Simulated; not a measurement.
Equation of state of palladium, bcc

These are results of an electronic-structure code, DFT, revPBE, plane waves (420 eV) with PAW, scalar-relativistic, not measurements. The PAW files were generated under PBE, with cores re-solved for the functional.

The cell is scaled uniformly from the relaxed one, with fractional coordinates and shape fixed. Energies are extrapolated to zero smearing, pressures are those at the given smearing. Magnetic state: non-magnetic.

```
V (Å³/atom)  E − E₀ (meV/atom)  P (GPa)
     13.890              138.8    27.11
     14.521               55.7    15.64
     15.153               12.5     6.78
     15.784                0.0    -0.05
     16.415               11.2    -5.30
     17.047               40.6    -9.31
     17.678               83.8   -12.34
```

(1) Fit a third-order Birch-Murnaghan equation.

Answers

(1) V₀ = 15.77 Å³/atom, B₀ = 150 GPa, B₀′ = 5.6.

Time and hardware: 7 timed runs behind this (revPBE equation of state) took 3.4 to 6.2 s of wall time each (median 3.7 s), on 2 threads of Arm Neoverse V1. The hosts were shared, so the times are rough. The program was a development build.
